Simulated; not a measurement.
## Orderings of Zn₂CdSe₃ on the zinc blende lattice

The calculation used DFT PBE, scalar-relativistic, plane waves, PAW. All cells share a 420 eV cutoff and Γ-centred k meshes spaced about 0.3 Å⁻¹ or finer (0.25 for metals, 2π included). No spin polarisation.

These are static total energies at zero pressure. Each row is a relaxed arrangement of Zn and Cd on shared sites of the zinc blende type. The column n gives the unlike atoms among the 12 nearest shared sites, averaged over those sites; energies count from the lowest row.

```
row      space group    source  atoms  n (of 12)  V (Å³/atom)  gap on mesh (eV)  ΔE (meV/atom)
  1   P3m1 (No. 156)  invented      6       4.00        25.54              0.70           15.5
  2  I-4m2 (No. 119)  invented      6       5.33        25.48              0.82              ?
  3    Imm2 (No. 44)  invented      6       6.67        25.44              0.83            0.2
  4       Cc (No. 9)  invented     12       6.67        25.44              0.87            0.0
```

The cell of row 2:

```
Zn Cd Se
1.0
    -2.07235    2.07235    8.89860
     2.07235   -2.07235    8.89860
     2.07235    2.07235   -8.89860
Zn Cd Se
2 1 3
Direct
  0.67152 0.67152 0.00000
  0.32848 0.32848 0.00000
  0.00000 0.00000 0.00000
  0.75000 0.25000 0.50000
  0.09361 0.59361 0.50000
  0.40639 0.90639 0.50000
```

Question: Estimate the missing energy, and say where the row ranks.

Answer: 4.4 meV/atom, above row 3 and below row 1. The energy falls with n on the whole, though n alone doesn't fix it. Row 2: Zn has 4 Se at 2.49–2.50 Å; around Cd lie 4 Se at 2.66 Å; around Se on a site of symmetry -4m2 lie 4 Zn at 2.50 Å; around Se on a site of symmetry 2mm lie 2 Zn at 2.49 Å and 2 Cd at 2.66 Å.

Kohn–Sham gaps at this level usually fall short of measured ones. The lowest form computed is outside the table: Cmc2_1, 1 meV/atom below the lowest row. Only small cells were tried; in real samples the shared sites are often disordered. Some candidate types were left out of the draw beforehand, so a known form may be missing.

Run times: 10 of the runs behind this (PBE cell relaxation; inputs of 6 to 12 atoms) took 67 s to 19 min of wall time each (median 2.6 min), on one thread of Intel Xeon at 2.5 GHz (Skylake/Cascade Lake). Launch command: `dft run input.yaml --threads 1 --pin off --max-ram 2560MiB --backend cpu --events-out ev --progress --plain --runs-dir out`. The hosts were shared, so the times are rough. The program was a development build.
